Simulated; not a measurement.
# YLu2O4: start and end of a relaxation

The guess for YLu2O4 was proposed by analogy with related compounds (P-3m1, No. 164). Its size is a guess.

start.cif

```cif
data_structure
_symmetry_space_group_name_H-M 'P 1'
_symmetry_Int_Tables_number 1
_cell_length_a 3.7000
_cell_length_b 3.7000
_cell_length_c 8.6000
_cell_angle_alpha 90.000
_cell_angle_beta 90.000
_cell_angle_gamma 120.000
_cell_volume 101.96
loop_
_atom_site_label
_atom_site_type_symbol
_atom_site_fract_x
_atom_site_fract_y
_atom_site_fract_z
_atom_site_occupancy
Y1 Y 0.00000 0.00000 0.00000 1
Lu1 Lu 0.66667 0.33333 0.65000 1
Lu2 Lu 0.33333 0.66667 0.35000 1
O1 O 0.66667 0.33333 0.91200 1
O2 O 0.33333 0.66667 0.08800 1
O3 O 0.00000 0.00000 0.26300 1
O4 O 0.00000 0.00000 0.73700 1
```

All numbers below come from an electronic-structure code, DFT PBE, scalar-relativistic, plane waves, PAW. Cutoff 420 eV, Gaussian smearing, Γ-centred meshes. Cell and atoms relax first on a coarse mesh, the cell is then made exact in the group found at 0.06 to 0.08 Å, and last on a converged mesh; the steps can't lower the symmetry of their start. No spin polarisation.

end.cif

```cif
data_structure
_symmetry_space_group_name_H-M 'P 1'
_symmetry_Int_Tables_number 1
_cell_length_a 3.6998
_cell_length_b 3.6998
_cell_length_c 10.1587
_cell_angle_alpha 90.000
_cell_angle_beta 90.000
_cell_angle_gamma 120.000
_cell_volume 120.43
loop_
_atom_site_label
_atom_site_type_symbol
_atom_site_fract_x
_atom_site_fract_y
_atom_site_fract_z
_atom_site_occupancy
Y1 Y 0.00000 0.00000 0.00000 1
Lu1 Lu 0.66667 0.33333 0.69797 1
Lu2 Lu 0.33333 0.66667 0.30203 1
O1 O 0.66667 0.33333 0.90637 1
O2 O 0.33333 0.66667 0.09363 1
O3 O 0.00000 0.00000 0.28750 1
O4 O 0.00000 0.00000 0.71250 1
```

The symmetry stays P-3m1 (No. 164). The volume per atom grows by 18.1 %, from 14.6 to 17.2 Å³. The shortest distance goes from 2.25 Å (Lu–O) to 2.12 Å (Lu–O). The ratio c/a of the conventional cell changes by a factor of 1.18.

| Property | Result |
| --- | --- |
| Volume per atom | 17.20 Å³ |
| Density | 6.93 g/cm³ |
| Energy over the elements | −3.20 eV/atom |
| Gap on the 12×12×4 mesh of the 7-atom cell | 0 eV (a metal) |

Formation energies are uncorrected and refer to the elements' standard structures at the same level (O₂ as a molecule).

The last run used Gaussian smearing of 0.10 eV. An odd number of electrons in the primitive cell allows no gap without spin; a larger cell or a magnetic state could open one. Symmetry constrained the relaxation, so the result can be a saddle point. Another cell of the same search, in R-3m, lies 31 meV/atom lower, so this cell isn't the stable form at this level.

Run times: 3 of the runs behind this (PBE cell relaxation; inputs of 7 atoms) needed 73 s to 5.6 min of wall time each, on 1 to 4 threads of Arm Neoverse V2. Launch command of the longest: `dft run input.yaml --threads 1 --pin off --max-ram 2560MiB --backend cpu --events-out ev --progress --plain --runs-dir out`. The hosts were shared with other jobs. The program was a development build.
